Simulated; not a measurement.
## Structures of Ga₂Sb₃: which is lowest?

Plane-wave DFT with scalar-relativistic PAW potentials, cutoff 420 eV, Γ-centred meshes chosen by cell and gap, Gaussian smearing with energies taken to zero width. Every cell was relaxed (cell and atoms) in a run of its own, within the symmetry of its start. Functional: PBE.

Relaxed structures (starts from databases or built by putting these elements on another compound's sites):
A. Pn-3m, 10 atoms in the computed cell, a = 6.761 Å; sites (symmetry × multiplicity) Ga .-3m × 4, Sb -42.m × 6; start: built
B. R-3m, 5 atoms in the computed cell, a = 4.219 Å, c = 25.773 Å; sites (symmetry × multiplicity) Ga 3m × 6, Sb -3m × 3 + 3m × 6; start: built
C. P-3m1, 5 atoms in the computed cell, a = 4.778 Å, c = 6.986 Å; sites (symmetry × multiplicity) Ga 3m. × 2, Sb -3m. × 1 + 3m. × 2; start: built

Problem. Rank them by energy. Could pressure change the order?

Solution.
| structure | group | E − E(lowest) (meV/atom) | V (Å³/atom) | gap on mesh (eV) |
| --- | --- | --- | --- | --- |
| B | R-3m | 0.0 | 26.49 | 0.00 |
| C | P-3m1 | 114 | 27.63 | 0.00 |
| A | Pn-3m | 195 | 30.90 | 0.00 |

B is lowest, 114 meV/atom under C. The lowest is also the densest of these, so pressure wouldn't bring one of the others in at first order. Other structures may lie lower than all of these, and vibrations aren't counted.

Spin-orbit coupling is left out, which matters for the bands of heavy elements.

Run times: 3 timed runs behind this (PBE cell relaxation; inputs of 5 to 10 atoms) took 82 s to 5.8 min of wall time each, on one thread of Arm Neoverse V2 or Intel Xeon Platinum 8259CL (Skylake/Cascade Lake). Launch command: `dft run input.yaml --threads 1 --pin off --max-ram 2560MiB --backend cpu --events-out ev --progress --plain --runs-dir out`. The hosts were shared, so the times are rough. The program was a development build.
